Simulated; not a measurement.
Computed with DFT PBE, scalar-relativistic, plane waves, PAW. Settings: cutoff 420 eV, Γ-centred meshes spaced at most about 0.3 Å⁻¹, and about 0.25 Å⁻¹ or finer for metals (2π included), Gaussian smearing. No spin polarisation.

All energies are static (0 K, no zero-point motion).

Two forms of Hf4Ge2W were relaxed alike.

A. Space group P4/nmm (No. 129), tetragonal, a = 3.449 Å, c = 22.389 Å. Around Hf on its first site lie 4 Ge at 2.85 Å, 5 W at 2.92–3.07 Å, 1 Hf at 3.03 Å and 4 Hf at 3.45 Å; Hf on its second site has 4 Ge at 2.89 Å, 5 Hf at 3.03–3.06 Å, 1 Ge at 3.39 Å and 4 Hf at 3.45 Å; Hf on its third site is surrounded by 4 Ge at 2.88 Å, 5 Hf at 3.06 Å, 1 Ge at 3.40 Å and 4 Hf at 3.45 Å; Ge on its first site is surrounded by 8 Hf at 2.85–2.89 Å, 1 W at 3.08 Å, 1 Hf at 3.40 Å and 4 Ge at 3.45 Å; W has 4 W at 2.85 Å, 5 Hf at 2.92–3.07 Å, 1 Ge at 3.08 Å and 4 W at 3.45 Å; 2 more sites not described.

B. Space group I4/mcm (No. 140), tetragonal, a = 10.304 Å, c = 5.198 Å. Hf has 2 Ge at 2.75–2.79 Å, 2 Ge at 3.03 Å, 3 Hf at 3.04–3.06 Å, 4 Hf at 3.28–3.31 Å and 2 W at 3.32 Å; Ge is surrounded by 2 W at 2.65 Å, 4 Hf at 2.75–2.79 Å and 4 Hf at 3.03 Å; W has 2 W at 2.60 Å, 4 Ge at 2.65 Å and 8 Hf at 3.32 Å.

Problem. Which would you expect to be lower, and how large is the difference?

Solution. A is lower, by 109 meV/atom. A has space group P4/nmm (No. 129), 19.0 Å³/atom and no gap on its mesh; B has space group I4/mcm (No. 140), 19.7 Å³/atom and no gap. Counting Hf or W atoms around Ge (for each partner element, those within 1.25 times its shortest distance or 1.15 times the sum of covalent radii, where it is the nearest in units of that sum or under 1.3; a plus sign parts groups by distance over the sum of covalent radii; a slash parts the counts of unlike sites), A has Ge 10/8+2 and B has Ge 10. The denser one is the lower, and pressure would at first widen the difference. Both come from invented guesses. The lowest form computed isn't among them: it has space group I4/mmm (No. 139), 19.0 Å³/atom and lies 11 meV/atom below the best shown.

These runs have no spin–orbit coupling, which can matter for Hf and W. Cells relaxed within their symmetry can be saddle points. Some structure types and database cells were kept out of the candidates from the start, so a known form may be missing.
